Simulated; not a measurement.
Method: DFT PBE, scalar-relativistic, plane waves, PAW. Settings: cutoff 420 eV, Γ-centred meshes spaced at most about 0.3 Å⁻¹, and about 0.25 Å⁻¹ or finer for metals (2π included), Gaussian smearing. No spin polarisation in the final relaxations.

All energies are static (0 K, no zero-point motion). All come from trial cells, and lower structures may exist.

**Question.** Which of these relaxed structures of Zn₂N is the lowest in energy?
A.

```cif
data_structure
_symmetry_space_group_name_H-M 'Fm-3m'
_symmetry_Int_Tables_number 225
_cell_length_a 5.3365
_cell_length_b 5.3365
_cell_length_c 5.3365
_cell_angle_alpha 90.000
_cell_angle_beta 90.000
_cell_angle_gamma 90.000
_cell_volume 151.97
loop_
_atom_site_label
_atom_site_type_symbol
_atom_site_symmetry_multiplicity
_atom_site_Wyckoff_symbol
_atom_site_fract_x
_atom_site_fract_y
_atom_site_fract_z
_atom_site_occupancy
Zn1 Zn 8 c 0.25000 0.75000 0.75000 1
N1 N 4 a 0.00000 0.00000 0.00000 1
```

B.

```cif
data_structure
_symmetry_space_group_name_H-M 'P-6m2'
_symmetry_Int_Tables_number 187
_cell_length_a 3.0710
_cell_length_b 3.0710
_cell_length_c 4.9170
_cell_angle_alpha 90.000
_cell_angle_beta 90.000
_cell_angle_gamma 120.000
_cell_volume 40.16
loop_
_atom_site_label
_atom_site_type_symbol
_atom_site_symmetry_multiplicity
_atom_site_Wyckoff_symbol
_atom_site_fract_x
_atom_site_fract_y
_atom_site_fract_z
_atom_site_occupancy
Zn1 Zn 2 h 0.33333 0.66667 0.75406 1
N1 N 1 a 0.00000 0.00000 0.00000 1
```

**Answer.** B. It has space group P-6m2 (No. 187); the next, A, with the anti-fluorite type, space group Fm-3m (No. 225), lies 23 meV/atom higher. Counting N atoms around Zn (those within 1.25 times the shortest such distance or 1.15 times the sum of covalent radii; the shortest distance is added where it is long for a bond), the lowest has Zn 3 and the next has Zn 4 from 2.3 Å. Even the lowest lies +0.54 eV/atom against the elements.

In P-6m2, Fm-3m an odd number of electrons in the primitive cell allows no gap without spin; a larger cell or a magnetic state could open one. Cells relaxed within their symmetry can be saddle points. Some structure types and database cells were kept out of the candidates from the start, so a known form may be missing.

Run times: of two of the runs behind this (PBE cell relaxation; inputs of 3 atoms), the shorter took 26 s of wall time and the longer 84 s, on one thread of Arm Neoverse V1. Launch command: `dft run input.yaml --threads 1 --pin off --max-ram 2048MiB --backend cpu --events-out ev --progress --plain --runs-dir out`. The hosts were shared with other jobs. The program was a development build.
